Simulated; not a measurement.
FeN

```
Fe N
1.0
     0.00000    2.01490    2.01490
     2.01490    0.00000    2.01490
     2.01490    2.01490    0.00000
Fe N
1 1
Direct
  0.00000 0.00000 0.00000
  0.50000 0.50000 0.50000
```

Atom numbers follow the list: Fe1, N2.

The cell was built from the rocksalt type and relaxed in the same program, and has space group Fm-3m; it needn't be a known or the stable phase.

Other magnetic orders may lie lower; this is the state that the run reached.

Methods: DFT, PBE, all-electron LAPW, scalar-relativistic; DFT, PBE, PAW with the program's default frozen-core files, scalar-relativistic; DFT, PBE, all-electron PAW with datasets made for the crystal, scalar-relativistic.

For LAPW: a Γ-centred 14×14×14 k mesh, Fermi–Dirac smearing of 0.05 eV, basis error target 0.25 meV/atom, spin-polarised from start moments Fe1 3 μB. PAW takes a cutoff of 420 eV at this cell. The crystal-made all-electron datasets (AE datasets) take a cutoff of 440 eV at this cell. The runs share mesh, smearing and spin set-up. Values come from LAPW unless marked.

```
Density of states at the Fermi level (0.2 eV bin) : 3.14 states/eV per cell
Moment of the cell                                : 1.75 μB
Moments in the spheres                            : Fe1 1.63, N2 0.10 μB
Band gap                                          : none: bands cross the Fermi level, a metal
Bader charges (from the PAW run)                  : Fe1 +1.25, N2 -1.25 e
Volume per atom                                   : 55.2 bohr³
```

Question: Pressure at this cell: what does the calculation give?

Answer: -1.8 kbar.

Question: Predict this quantity. Contact hyperfine fields (crystal-made datasets).

Answer: Fe1 2.7, N2 4.2 T, core polarisation included, positive along the moment of the spin-up electrons.

Question: Predict this quantity. Löwdin charges (with 0.09 e of the cell spilling out of the atomic basis, so their sizes and signs hang on that basis).

Answer: Fe1 1.01, N2 -0.92 e.

Timing: 3 timed runs behind this (inputs of 2 atoms) took 30 to 82 s of wall time each, on one thread (processor not recorded). Launch command: `dft run input.yaml --threads 1 --pin off --max-ram 3072MiB --backend cpu --events-out ev --progress --plain --runs-dir out`. The program was a development build.
